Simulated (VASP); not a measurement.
Here is a VASP 6.6.1 calculation.

The input INCAR:

```
SYSTEM = Cu
  ALGO = Normal
  EDIFF = 1E-6
  ENCUT = 520
  GGA = PE
  ISIF = 2
  ISMEAR = -1
  LASPH = .True.
  LCHARG = .True.
  LELF = .True.
  LREAL = .False.
  LVHAR = .True.
  LWAVE = .False.
  NBANDS = 12
  NELM = 100
  PREC = Accurate
  SIGMA = 0.08
```

File KPOINTS:

```
k-points
0
Gamma
  16 16 16
  0 0 0
```

Contents of POSCAR:

```
Cu
1.0
   -1.4521691463      1.4521691463      1.4521691463
    1.4521691463     -1.4521691463      1.4521691463
    1.4521691463      1.4521691463     -1.4521691463
Cu
1
Direct
    0.0000000000      0.0000000000      0.0000000000
```

Potentials or basis: VASP PAW PBE potentials, release 64 (Cu).

Run with:

```console
$ cat potpaw_PBE.64/Cu/POTCAR > POTCAR
$ mpirun -np 1 vasp_std > vasp.out
```

Problem. Estimate the band gap on the k mesh.

Solution. None (metal or under the smearing width).

Problem. Estimate the pressure.

Solution. -2.1 GPa.

Cost: the PBE single point behind this needed 8 s on one MPI rank of Intel Xeon 6975P-C (Granite Rapids). The host was shared with other jobs.
